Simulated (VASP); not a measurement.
# CuCl in VASP: one cell, several levels of theory, part 2 of 2

VASP 6.6.1, plane waves, PAW.

**3. r2SCAN at this geometry**

The input, INCAR:

```
ENCUT = 520.000000
SIGMA = 0.010000
EDIFF = 1.00e-07
ALGO = Normal
METAGGA = R2SCAN
PREC = Accurate
IBRION = -1
ISIF = 2
ISMEAR = 0
NBANDS = 16
NELM = 120
NSW = 0
LASPH = .TRUE.
LCHARG = .FALSE.
LWAVE = .FALSE.
LREAL = .FALSE.
```

The input, KPOINTS:

```
KPOINTS created by Atomic Simulation Environment
0
Gamma
8 8 8
0 0 0
```

The input, KPOINTS_OPT:

```
special points
6
Reciprocal
0.0000000000 0.0000000000 0.0000000000 1
-0.5000000000 -0.5000000000 0.0000000000 1
-0.3750000000 -0.3750000000 0.2500000000 1
-0.3750000000 0.0000000000 0.3750000000 1
0.0000000000 0.0000000000 0.5000000000 1
-0.5000000000 -0.2500000000 0.2500000000 1
```

The input, POSCAR:

```
Cu Cl
 1.0000000000000000
     0.0000000000000000    2.6787561796000001    2.6787561796000001
     2.7323313032000001    0.0000000000000000    2.6787561796000001
     2.7323313032000001    2.6787561796000001    0.0000000000000000
 Cu  Cl
   1   1
Cartesian
  0.0000000000000000  0.0000000000000000  0.0000000000000000
  1.3661656516000000  1.3393780897999998  1.3393780897999998
```

The run is started by

```console
$ mpirun -np 1 vasp_std
```

Printed to the terminal (iteration lines stand in OSZICAR):

```text
POSCAR found type information on POSCAR CuCl
 POSCAR found :  2 types and       2 ions
 -----------------------------------------------------------------------------
|                                                                             |
|                                                                             |
|     You enforced a specific xc type in the INCAR file but a different       |
|     I HOPE YOU KNOW WHAT YOU ARE DOING!                                     |
|                                                                             |
 -----------------------------------------------------------------------------

 LDA part: xc-table for (None), standard interpolation
 POSCAR, INCAR and KPOINTS ok, starting setup
 FFT: planning ... GRIDC
 FFT: planning ... GRID_SOFT
 FFT: planning ... GRID
 WAVECAR not read
 entering main loop
 Start KPOINTS_OPT (optional k-point list driver)
k-point batch [1-6\6]
```

OSZICAR:

```text
N       E                     dE             d eps       ncg     rms          rms(c)
DAV:   1     0.102632124670E+03    0.10263E+03   -0.86494E+03  1912   0.143E+03
DAV:   2    -0.124134726733E+02   -0.11505E+03   -0.10460E+03  2048   0.271E+02
DAV:   3    -0.215980028278E+02   -0.91845E+01   -0.90339E+01  2528   0.799E+01
DAV:   4    -0.218091116403E+02   -0.21111E+00   -0.21094E+00  2160   0.117E+01
DAV:   5    -0.218168725386E+02   -0.77609E-02   -0.77597E-02  2808   0.250E+00    0.612E+00
DAV:   6    -0.182808711258E+02    0.35360E+01   -0.49590E+00  1944   0.535E+01    0.438E+00
DAV:   7    -0.179705840514E+02    0.31029E+00   -0.86805E-01  2096   0.267E+01    0.234E+00
DAV:   8    -0.179818377628E+02   -0.11254E-01   -0.30970E-01  2264   0.135E+01    0.118E+00
DAV:   9    -0.179652364376E+02    0.16601E-01   -0.59873E-02  2496   0.692E+00    0.149E-01
DAV:  10    -0.179658003738E+02   -0.56394E-03   -0.32343E-03  2376   0.499E-01    0.120E-01
DAV:  11    -0.179655692426E+02    0.23113E-03   -0.57251E-04  2664   0.424E-01    0.709E-02
DAV:  12    -0.179654709796E+02    0.98263E-04   -0.60805E-04  3040   0.419E-01    0.794E-02
DAV:  13    -0.179654400401E+02    0.30940E-04   -0.14649E-04  2704   0.172E-01    0.489E-02
DAV:  14    -0.179654343826E+02    0.56575E-05   -0.19231E-05  2944   0.103E-01    0.125E-02
DAV:  15    -0.179654339377E+02    0.44490E-06   -0.49533E-06  3064   0.200E-02    0.493E-03
DAV:  16    -0.179654348967E+02   -0.95899E-06   -0.86119E-07  2600   0.121E-02    0.166E-03
DAV:  17    -0.179654347824E+02    0.11423E-06   -0.45773E-08  1392   0.256E-03    0.715E-04
DAV:  18    -0.179654347735E+02    0.89306E-08   -0.71928E-09  1256   0.112E-03
   1 F= -.17965435E+02 E0= -.17965435E+02  d E =-.845641E-99
       N       E                     dE             ncg
DAV:   1     0.228576981366E+04   -0.23518E+04      192
DAV:   2     0.158236280321E+04   -0.70341E+03      224
DAV:   3     0.152918084026E+04   -0.53182E+02      240
DAV:   4     0.152797397638E+04   -0.12069E+01      272
DAV:   5     0.152792915353E+04   -0.44823E-01      240
DAV:   6     0.152792809371E+04   -0.10598E-02      272
DAV:   7     0.152792805096E+04   -0.42758E-04      264
DAV:   8     0.152792805088E+04   -0.74391E-07      232
```

Parts of OUTCAR:

```text
k-points           NKPTS =     59   k-points in BZ     NKDIM =     59   number of bands    NBANDS=     16

   NELECT =      18.0000    total number of electrons

   dimension x,y,z NGX =    28 NGY =   28 NGZ =   28
   dimension x,y,z NGXF=    56 NGYF=   56 NGZF=   56

  energy-cutoff  :      520.00
  volume of cell :       39.21
      direct lattice vectors                 reciprocal lattice vectors
     0.000000000  2.678756180  2.678756180    -0.182993914  0.186653792  0.186653792
     2.732331303  0.000000000  2.678756180     0.182993914 -0.186653792  0.186653792
     2.732331303  2.678756180  0.000000000     0.182993914  0.186653792 -0.186653792

 k-points in reciprocal lattice and weights: KPOINTS created by Atomic Simulation Env
   0.00000000  0.00000000  0.00000000       0.002
   0.12500000  0.00000000  0.00000000       0.016
   0.25000000  0.00000000  0.00000000       0.016
   0.37500000  0.00000000  0.00000000       0.016
   0.50000000  0.00000000  0.00000000       0.008
   0.12500000  0.12500000  0.00000000       0.008
   0.25000000  0.12500000  0.00000000       0.031
   0.37500000  0.12500000 -0.00000000       0.031
[... 51 more k-points ...]

 E-fermi :   3.9717

 k-point     1 :       0.0000    0.0000    0.0000
  band No.  band energies     occupation
      1     -14.0826      2.00000
      2      -1.4366      2.00000
      3      -1.4030      2.00000
      4      -1.4030      2.00000
      5       2.3055      2.00000
      6       2.3307      2.00000
      7       3.7970      2.00000
      8       3.8242      2.00000
      9       3.8243      2.00000
     10       4.7281      0.00000
     11      11.0014      0.00000
     12      11.0340      0.00000
     13      11.0341      0.00000
     14      15.8714      0.00000
     15      16.1771      0.00000
     16      17.0385      0.00000

 k-point     2 :       0.1250    0.0000    0.0000
  band No.  band energies     occupation
      1     -14.0197      2.00000
      2      -1.7149      2.00000
      3      -1.4245      2.00000
      4      -1.3954      2.00000
      5       2.2982      2.00000
      6       2.3200      2.00000
      7       3.4689      2.00000
      8       3.7347      2.00000
      9       3.7492      2.00000
     10       5.3716      0.00000
     11      10.6423      0.00000
     12      11.2136      0.00000
     13      11.2527      0.00000
     14      15.3265      0.00000
     15      15.5659      0.00000
     16      17.4445      0.00000

 k-point     3 :       0.2500    0.0000    0.0000
  band No.  band energies     occupation
      1     -13.8620      2.00000
      2      -2.3531      2.00000
      3      -1.4269      2.00000
      4      -1.3793      2.00000
      5       2.3037      2.00000
      6       2.3157      2.00000
      7       2.9788      2.00000
      8       3.5512      2.00000
      9       3.5615      2.00000
     10       6.4155      0.00000
     11      10.2614      0.00000
     12      11.4811      0.00000
     13      11.5859      0.00000
     14      15.1708      0.00000
     15      15.2722      0.00000
     16      16.5397      0.00000

 k-point     4 :       0.3750    0.0000    0.0000
  band No.  band energies     occupation
      1     -13.6953      2.00000
      2      -2.9168      2.00000
      3      -1.4326      2.00000
      4      -1.3666      2.00000
      5       2.3533      2.00000
      6       2.3540      2.00000
      7       2.5872      2.00000
      8       3.3402      2.00000
      9       3.3500      2.00000
     10       7.0157      0.00000
     11      10.6113      0.00000
     12      11.4103      0.00000
     13      11.5709      0.00000
     14      16.0517      0.00000
     15      16.2312      0.00000
     16      16.3243      0.00000

 k-point     5 :       0.5000    0.0000    0.0000
  band No.  band energies     occupation
      1     -13.6234      2.00000
      2      -3.1363      2.00000
      3      -1.4361      2.00000
      4      -1.3624      2.00000
      5       2.3881      2.00000
      6       2.3938      2.00000
      7       2.4388      2.00000
      8       3.2360      2.00000
      9       3.2476      2.00000
     10       7.1292      0.00000
     11      11.0066      0.00000
     12      11.3134      0.00000
     13      11.4890      0.00000
     14      16.2014      0.00000
     15      17.3887      0.00000
     16      17.5117      0.00000

 k-point     6 :       0.1250    0.1250    0.0000
  band No.  band energies     occupation
      1     -13.9977      2.00000
      2      -1.7392      2.00000
      3      -1.4619      2.00000
      4      -1.4285      2.00000
      5       2.2673      2.00000
      6       2.3416      2.00000
      7       3.5522      2.00000
      8       3.5976      2.00000
      9       3.6424      2.00000
     10       5.5961      0.00000
     11      10.3081      0.00000
     12      11.3972      0.00000
     13      11.4688      0.00000
     14      14.4292      0.00000
     15      16.0866      0.00000
     16      18.3776      0.00000

 k-point     7 :       0.2500    0.1250    0.0000
  band No.  band energies     occupation
      1     -13.8708      2.00000
      2      -2.2079      2.00000
      3      -1.4772      2.00000
      4      -1.4403      2.00000
      5       2.2297      2.00000
      6       2.3659      2.00000
      7       3.1314      2.00000
      8       3.4185      2.00000
      9       3.5314      2.00000
     10       6.5148      0.00000
     11       9.8686      0.00000
     12      11.5867      0.00000
     13      11.8597      0.00000
     14      13.9238      0.00000
     15      16.0605      0.00000
     16      18.0766      0.00000

 k-point     8 :       0.3750    0.1250   -0.0000
  band No.  band energies     occupation
      1     -13.7061      2.00000
      2      -2.7293      2.00000
      3      -1.5134      2.00000
      4      -1.4502      2.00000
      5       2.2531      2.00000
      6       2.3989      2.00000
      7       2.6786      2.00000
      8       3.2253      2.00000
      9       3.3457      2.00000
     10       7.3438      0.00000
     11      10.0153      0.00000
     12      11.2854      0.00000
     13      11.9256      0.00000
     14      14.8599      0.00000
     15      16.7655      0.00000
     16      17.4436      0.00000

[... the tables of k-points 9 to 59 left out ...]

  Total       -0.2928701     -0.2299426     -0.2299426      0.0000000      0.0000000     -0.0000000
  in kB      -11.9661886     -9.3950745     -9.3950745      0.0000000      0.0000000     -0.0000000
  external PRESSURE =     -10.2521125 kB  Pullay stress =       0.0000000 kB

 POSITION                                       TOTAL-FORCE (eV/Angst)
 -----------------------------------------------------------------------------------
      0.00000      0.00000      0.00000        -0.000000      0.000000      0.000000
      1.36617      1.33938      1.33938         0.000000     -0.000000     -0.000000
 -----------------------------------------------------------------------------------
    total drift:                                0.000055      0.000021      0.000021

  FREE ENERGIE OF THE ION-ELECTRON SYSTEM (eV)
  ---------------------------------------------------
  free  energy   TOTEN  =       -17.9654347735 eV

  energy  without entropy=      -17.9654347735  energy(sigma->0) =      -17.96543477
```

It took 1.9 min on 1 MPI rank of Intel Xeon Platinum 8488C, shared host; peak memory 0.2 GiB.

The levels at the points of KPOINTS_OPT are read from vasprun.xml.

Levels at the named points, in eV from the top of band v (v: the last filled band by count, c: the next):

```
point    v−1      v     c   c+1
    Γ   0.00   0.00  0.90  7.18
    X  -1.14  -1.11  3.64  4.81
    U  -1.04  -0.90  4.47  5.53
    K  -1.04  -0.90  4.47  5.53
    L  -0.59  -0.58  3.30  7.18
    W  -1.13  -0.82  5.25  5.74
```

r2SCAN gives a direct gap of 0.90 eV at Γ. The pressure is -1.03 GPa; the forces vanish within 0.01 eV/Å.

**4. What came out**

This closing draws on all 2 parts.

| level | gap (eV) | pressure (GPa) |
| --- | --- | --- |
| PBE | 0.56 | 0.99 |
| r2SCAN | 0.90 | -1.03 |

**Reading.** The gap runs from 0.56 eV (PBE) to 0.90 eV (r2SCAN). The pressure is highest with PBE (1.0 GPa) and lowest with r2SCAN (-1.0 GPa), which orders the cells that they would relax to.
